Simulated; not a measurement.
An input:

```yaml
crystal:
  lattice:
    - [6.0456733284, 0.0, 0.0]
    - [-3.0228366642, 5.2357066854, 0.0]
    - [0.0, 0.0, 3.5965612391]
  atoms:
    - { symbol: Pb, position: [0.0, 1.0, 0.0] }
    - { symbol: Pb, position: [0.3333333333, 0.6666666667, 0.5] }
    - { symbol: Pb, position: [0.6666666667, 0.3333333333, 0.5] }
hamiltonian:
  xc: blyp
  pseudopotentials:
    kind: paw
    paw:
      Pb: "pseudopotentials/Pb.paw"
basis:
  ecutwfc: 420
  fft_grid_basis: typed
kpoints:
  mp_grid: { grid: [7, 7, 10], shift: [0, 0, 0] }
magnetization:
  spin_polarized: false
scf:
  occupations: { method: fermi_dirac, width: 0.1 }
  lower_state_search: "off"
output:
  stress: true
  write_density: true
  write_potential: true
  elf: true
  volumetric_format: npy
```

and its output:

```
Engine: dft, aarch64-unknown-linux-gnu
Pseudopotentials: kind: paw
Pseudopotential: Pb, paw, valence charge 14, recommended cutoff 420 eV (normal) 
Functional definition: BLYP
  parameter beta = 0.0042
  parameter a = 0.04918
  parameter b = 0.132
  parameter c = 0.2533
  parameter d = 0.349
  exchange = b88_x(beta = beta)
  correlation = lyp_c(a = a, b = b, c = c, d = d)
Crystal: 3 atoms, lattice volume = 113.843 Å³
Basis set: ecut = 420 eV, 2215 PW (Γ), exchange–correlation on 90×90×50 points (8 copies of the dense FFT grid, shifted against one another)
Bands: 26, of which v1, the nominal top of the filled ones, is band 21 counted from 1 (20 counted from 0)
Symmetry: 24 space group operations
Space group: P6/mmm (ITA 191), of the structure as read, at distance tolerance 4.8e-5 Å
k-points: 48 of 490
Non-local potential: Pb, projectors of the file, l = 0: 2, l = 1: 2, l = 2: 2, l = 3: 2
PAW form: soft (Blöchl's): semilocal exchange-correlation on the pseudo side does not see the compensation charge
PAW frozen core: Pb, regenerated for the run's functional, and the local potential with it (the file was generated under x = pbe(κ = 0.804, μ = 0.2195149727645171), c = pbe(β = 0.06672455060314922))
PAW one-centre angular grid: Pb, 590 points (default); XC on 64 Gauss nodes
Initial density: superposition of atomic densities (neutral atoms: chi_scale 0, normalization atom), corrected by the library's trained network
Initial wavefunctions: pseudopotential atomic-orbital guess
Functional: x = b88, c = lyp
SCF iter   1: F=—  HF=-35803.787385 eV  |F-HF|=—  |Δ(HF+E_count)|=         —  Δρ=5.30e-3  dr2=2.72e-2  ethr=1.77e-3  ⟨swp⟩=7.0  Hψ=5808  notcnv=0
SCF iter   2: F=—  HF=-35803.782743 eV  |F-HF|=—  |Δ(HF+E_count)|=   4.64e-3  Δρ=3.21e-3  dr2=1.15e-2  ethr=6.48e-5  ⟨swp⟩=1.0  Hψ=1632  notcnv=0
SCF iter   3: F=—  HF=-35803.782156 eV  |F-HF|=—  |Δ(HF+E_count)|=   5.86e-4  Δρ=7.38e-4  dr2=8.96e-4  ethr=2.74e-5  ⟨swp⟩=2.2  Hψ=2275  notcnv=0
SCF iter   4: F=—  HF=-35803.782386 eV  |F-HF|=—  |Δ(HF+E_count)|=   2.29e-4  Δρ=7.45e-4  dr2=4.02e-4  ethr=2.13e-6  ⟨swp⟩=2.0  Hψ=2272  notcnv=0
SCF iter   5: F=—  HF=-35803.782235 eV  |F-HF|=—  |Δ(HF+E_count)|=   1.50e-4  Δρ=1.56e-4  dr2=1.96e-5  ethr=9.57e-7  ⟨swp⟩=2.0  Hψ=2110  notcnv=0
SCF iter   6: F=—  HF=-35803.782244 eV  |F-HF|=—  |Δ(HF+E_count)|=   8.92e-6  Δρ=3.18e-5  dr2=1.37e-6  ethr=4.67e-8  ⟨swp⟩=3.0  Hψ=2371  notcnv=0
SCF iter   7: F=-35803.782245 eV  HF=-35803.782245 eV  |F-HF|=3.12e-9  |Δ(HF+E_count)|=   1.17e-6  Δρ=6.63e-6  dr2=8.18e-8  ethr=2.38e-10  ⟨swp⟩=8.2  Hψ=9402  notcnv=0
SCF 1 converged in 7 iterations: F = -35803.782245 eV  dr2 = 8.18e-8
SCF converged after 7 iterations
Free energy (F): -35803.782245 eV
Harris-Foulkes:  -35803.782245 eV  (|F-HF|=3.12e-9)
Internal energy: -35803.716223 eV  (E = F + TS)
E sigma→0 (E₀):  -35803.749234 eV
Entropy (-TS):   -0.066022 eV (-22.007 meV/atom)
Fermi energy:    8.315620 eV
--- Per-component energies (eV) ---
  E_band       = -214.142847
  E_kinetic    = 862.562900
  E_local      = -3491.151914  (includes V_loc(G=0)·N_el)
  E_nonlocal   = 1040.492381
  E_hartree    = 1375.825351
  E_xc         = -652.465291
  E_vxc        = -385.184755  (∫ρ·V_xc dr)
  E_paw        = -31305.518867  (= ΣΔE_a)
  E_vpaw       = -992.523809  (= ΣTr[D̂ρ^β])
  E_aug_tail   = 0.000149  (compensation charges beyond the density's cutoff)
  E_ewald      = -3633.117805
  E_core_change = -0.343127  (= ΣΔE_core)
  E_smearing   = -0.066022  (= −TS)
  E_closure    = -0.000000  (closes the sum)
  Σ components = -35803.782245   (vs F -35803.782245, Δ=0.00e0)
--- Stress (GPa, compression-positive) ---
       -1.757855      -0.000000       0.000000
       -0.000000      -1.757855       0.000000
        0.000000       0.000000      -2.349332
  P = ⅓ Tr σ = -1.9550 GPa (-19.550 kbar)
--- Band table (eV; the first three rows and the last of 48) ---
  k-point 0: bands = ["-8.8159", "-8.7162", "-8.7162", "-8.6774", "-8.6774", "-8.6430", "-8.5485", "-8.5248", "-8.5248", "-8.4740", "-8.4740", "-8.4468", "-8.4468", "-8.4172", "-8.4172", "-2.1452", "0.5515", "0.9235", "6.8267", "6.8267", "6.9242", "6.9242", "11.0873", "13.9375", "13.9375", "14.2288"]
  k-point 1: bands = ["-8.7969", "-8.7169", "-8.7169", "-8.6851", "-8.6851", "-8.6255", "-8.5287", "-8.5244", "-8.5244", "-8.4791", "-8.4791", "-8.4452", "-8.4452", "-8.4225", "-8.4225", "-2.0383", "0.6073", "1.0111", "6.9280", "6.9280", "7.0498", "7.0498", "10.0883", "13.0849", "13.3296", "13.8260"]
  k-point 2: bands = ["-8.7471", "-8.7192", "-8.7192", "-8.7046", "-8.7046", "-8.5796", "-8.5235", "-8.5235", "-8.4919", "-8.4919", "-8.4767", "-8.4461", "-8.4461", "-8.4319", "-8.4319", "-1.7224", "0.7475", "1.2641", "7.2157", "7.2157", "7.4201", "7.4201", "8.4661", "11.1592", "11.5143", "13.3416"]
  k-point 47: bands = ["-8.7457", "-8.7456", "-8.7124", "-8.7092", "-8.6324", "-8.5794", "-8.5400", "-8.5208", "-8.5207", "-8.5017", "-8.5013", "-8.4725", "-8.3747", "-8.3664", "-8.3562", "0.6188", "0.7756", "1.0251", "5.5959", "6.0002", "6.4931", "9.2178", "9.5493", "10.1958", "10.7380", "10.7900"]
```

Run time: the BLYP equation of state behind this (3 atoms in its input) took 6.2 s on 2 threads (processor not recorded). The program was a development build.
